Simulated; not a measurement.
# WO3: the cost of one run

Computed with an electronic-structure code (DFT, PBE, plane-wave PAW, default files, scalar-relativistic, frozen cores, as far as a step names no other, unless a step's input says otherwise).

### Step 1. The structure to begin with

Symmetry: P4/nmm, No. 129, tetragonal system. Conventional cell: a = 5.558 Å, b = 5.558 Å, c = 3.745 Å, α = 90.00°, β = 90.00°, γ = 90.00°. W (site symmetry 4mm) is surrounded by 6 O at 1.68 to 2.06 Å. O (site symmetry 4mm) is surrounded by 2 W at 1.68 to 2.06 Å. O (site symmetry 2/m) has 2 W at 1.98 Å as nearest neighbours.

Structure file:

```
CELL_PARAMETERS angstrom
5.55800 0.00000 0.00000
0.00000 5.55800 0.00000
0.00000 0.00000 3.74500
ATOMIC_POSITIONS crystal
W 0.50000 0.00000 0.92710
W 0.00000 0.50000 0.07290
O 0.50000 0.00000 0.47800
O 0.00000 0.50000 0.52200
O 0.25000 0.75000 0.00000
O 0.75000 0.75000 0.00000
O 0.75000 0.25000 0.00000
O 0.25000 0.25000 0.00000
```

The earlier run gave: gap on the mesh 0.41 eV, largest force 4.325 eV/Å, pressure -2.0 GPa.

Site by site (atoms counted from 1):

```tsv
site	atoms	first shell	V_zz (10²¹ V/m²)	η	C_Q (MHz)
W	1, 2	6 O at 1.68–2.06 Å	-28.7	0.00	–
O3	3, 4	2 W at 1.68–2.06 Å, angle 180°	-0.56	0.00	0.345 (¹⁷O)
O5	5, 6, 7, 8	2 W at 1.98 Å, angle 180°	6.75	0.52	-4.17 (¹⁷O)
```

V_zz is the principal component of the electric field gradient with the largest magnitude, η = (V_xx − V_yy)/V_zz and C_Q = eQV_zz/h. Quadrupole moments are those of Pyykkö's year-2017 table. A dash under C_Q marks elements without a common quadrupolar isotope.

### Step 2. Ions relaxed at fixed cell

input.yaml

```yaml
crystal:
  lattice:
    - [5.558, 0.0, 0.0]
    - [0.0, 5.558, 0.0]
    - [0.0, 0.0, 3.745]
  atoms:
    - { symbol: W, position: [0.5, 0.0, 0.9271] }
    - { symbol: W, position: [0.0, 0.5, 0.0729] }
    - { symbol: O, position: [0.5, 0.0, 0.478] }
    - { symbol: O, position: [0.0, 0.5, 0.522] }
    - { symbol: O, position: [0.25, 0.75, 0.0] }
    - { symbol: O, position: [0.75, 0.75, 0.0] }
    - { symbol: O, position: [0.75, 0.25, 0.0] }
    - { symbol: O, position: [0.25, 0.25, 0.0] }
kpoints:
  mp_grid: { grid: [6, 6, 8] }
scf:
  occupations: { method: fermi_dirac, width: 0.02 }
hamiltonian:
  xc: pbe
  pseudopotentials: { kind: paw, frozen_core: stored }
output:
  forces: true
  stress: true
  populations: true
  efg: { quadrupole_moments_barn: { O: -0.02558 } }
relax:
  f_tol: 0.02
  max_steps: 60
```

Launch:

```bash
> dft run input.yaml --threads 1 --pin off --max-ram 3072MiB --backend cpu --events-out ev --progress --plain --runs-dir out
```

What time and memory should one allow on 1 thread of Intel Xeon at 2.50GHz (Skylake/Cascade Lake), shared host?

About 2.2 min, with a peak of 0.51 GiB.
